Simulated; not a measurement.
Trial structures of ZrSn₂S₃: starts and ends

Level of theory: DFT PBE, scalar-relativistic, plane waves, PAW. Settings: cutoff 420 eV, Γ-centred meshes spaced at most about 0.3 Å⁻¹, and about 0.25 Å⁻¹ or finer for metals (2π included), Gaussian smearing. Collinear spin in cells that started with moments and kept them past the coarse steps, no spin elsewhere.

Each guess was relaxed in cell and atoms at zero pressure, within the symmetry of its start. These are static total energies at zero pressure. Coordination counts S atoms around Sn and Zr (those within 1.25 times the shortest such distance or 1.15 times the sum of covalent radii; a plus sign parts nearer from farther groups; the shortest distance is added where it exceeds 1.18 times the sum of covalent radii).

```
guess      made from  start group  V start (Å³/atom)  end group  V end (Å³/atom)            coordination at the end  gap on mesh (eV)  largest moment (μB)  E over the lowest end (meV/atom)
    1  InSn2Te3 type        P-3m1               24.5      P-3m1             23.9                         Zr 6, Sn 3                 0                    -                                 0
    2    random cell       I4/mmm               48.3     I4/mmm             25.8                         Zr 2, Sn 4                 0                    -                              1065
    3   DyB2Ir3 type       P6/mmm               23.0     P6/mmm             25.5             Zr 12 from 3.9 Å, Sn 6                 0                  1.5                              1179
    4  RbAu3Se2 type        P-3m1               25.4     P6/mmm             23.0  Zr 12 from 3.9 Å, Sn 6 from 3.2 Å                 0                    -                              1347
    5  Li3Tl2Cd type       P4/mmm               22.9     P4/mmm             20.5            Zr 8, Sn 4+4 from 2.9 Å                 0                    -                               183
    6  Sc2AlCo3 type         R-3m               24.4          ?                ?                                  ?                 ?                    ?                                 ?
```

Guess 6 as it starts:

```yaml
crystal:
  lattice:
    - [3.05053, 1.76123, 4.54882]
    - [-3.05053, 1.76123, 4.54882]
    - [0.00000, -3.52245, 4.54882]
  atoms:
    - { symbol: Zr, position: [0.00000, 0.00000, 0.00000] }
    - { symbol: Sn, position: [0.62707, 0.62707, 0.62707] }
    - { symbol: Sn, position: [0.37293, 0.37293, 0.37293] }
    - { symbol: S, position: [0.00000, 0.50000, 0.00000] }
    - { symbol: S, position: [0.50000, 0.00000, 0.00000] }
    - { symbol: S, position: [0.00000, 0.00000, 0.50000] }
```

Question: Predict the end of this guess and its energy over the lowest end.

Answer: It ends in space group R-3m (No. 166), with a = 7.020 Å, c = 10.124 Å, 24.0 Å³/atom and no gap; its coordination is Zr 6, Sn 3, without spin. It lies 222 meV/atom over the lowest end, above guess 5 and below guess 2. Counting S atoms around Sn and Zr, this end and the lowest (guess 1) both have Zr 6, Sn 3.

```cif
data_structure
_symmetry_space_group_name_H-M 'P 1'
_symmetry_Int_Tables_number 1
_cell_length_a 5.2738
_cell_length_b 5.2738
_cell_length_c 5.2738
_cell_angle_alpha 83.442
_cell_angle_beta 83.442
_cell_angle_gamma 83.442
_cell_volume 144.01
loop_
_atom_site_label
_atom_site_type_symbol
_atom_site_fract_x
_atom_site_fract_y
_atom_site_fract_z
_atom_site_occupancy
Zr1 Zr 0.00000 0.00000 0.00000 1
Sn1 Sn 0.65979 0.65979 0.65979 1
Sn2 Sn 0.34021 0.34021 0.34021 1
S1 S 0.00000 0.50000 0.00000 1
S2 S 0.50000 0.00000 0.00000 1
S3 S 0.00000 0.00000 0.50000 1
```

Energies over the elements count from the elements' standard structures at the same level, with no fitted energy shifts. The references include grey tin.

Question: Is the lowest end bound against the elements?

Answer: Yes: its formation energy is −0.83 eV/atom. It lies below the elements, which doesn't yet make it stable against other compounds or structures.

No dispersion correction is applied, so the spacing and binding between layers, chains or molecules are poorly described (P-3m1), and this can change margins and order among such cells. A magnetic state wasn't ruled out in cells without spin, among them R-3m. The reference form of S is held partly by dispersion forces, which this level lacks. The magnetic state reached may not be the lowest. Cells relaxed within their symmetry can be saddle points. A lower structure may well exist outside this small set. Some types were kept out of the candidates beforehand, so the set may lack a known form.

Run times: 6 of the runs behind this (PBE cell relaxation; inputs of 6 atoms) needed 30 s to 3 min of wall time each (median 80 s), on one thread of Intel Xeon Platinum 8375C (Ice Lake). Launch command: `dft run input.yaml --threads 1 --pin off --max-ram 2560MiB --backend cpu --events-out ev --progress --plain --runs-dir out`. The hosts were shared, so the times are rough. The program was a development build.
